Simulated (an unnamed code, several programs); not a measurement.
Stannite Cu2HgSnS4, relaxed with PBE in the unnamed code (plane waves, PAW): space group I-42m (No. 121), tetragonal; conventional cell a = 5.638 Å, c = 11.066 Å, 21.99 Å³ an atom. Around Cu lie 4 S at 2.33 Å; around Hg lie 4 S at 2.60 Å; around Sn lie 4 S at 2.48 Å; around S lie 2 Cu at 2.33 Å and 1 Sn at 2.48 Å and 1 Hg at 2.60 Å. The cell was then scaled with its shape and fractional coordinates held, which makes it stiffer than a relaxed compression. Values at 0 K without nuclear motion; spin polarisation is off, and the phase may be a hypothetical one.

```
V (Å³/atom)  E (meV/atom)
     20.669         17.85
     21.988          0.00
     22.648          3.73
     23.307         14.09
```

Q: Pass a cubic E = c₀ + c₁u + c₂u² + c₃u³, with u = V − 22.153 Å³, through these points.

A: c₀ = 0.24, c₁ = +2.899, c₂ = 8.793, c₃ = -0.7809 (meV and Å³).

Q: Where is the minimum, and what bulk modulus follows?

A: dE/du = 0 at u = -0.161, so V₀ = 21.99 Å³. B = V₀ d²E/dV² = 21.99 × (2c₂ + 6c₃u) = 21.99 × 18.342 = 403 meV/Å³, and 1 meV/Å³ is 0.16022 GPa: 65 GPa. A third-order Birch-Murnaghan fit to all five points gives 21.99 Å³ and 64 GPa.

Q: Predict the energy and the pressure at the withheld volume, 21.328 Å³.

A: With u = -0.825: E ≈ 4.27 meV and P = −dE/dV ≈ +2.12 GPa. The run gives 4.19 meV and, from its stress, +2.10 GPa.

Timing: 5 of the runs behind this (PBE single point; inputs of 8 atoms) needed 11 to 12 s of wall time each (median 12 s), on 2 threads of Arm Neoverse V2. Launch command: `dft run input.yaml --threads 2 --pin off --max-ram 3686MiB --backend cpu --events-out ev --progress --plain --runs-dir out`. The hosts were shared, and the unnamed code was a development build.
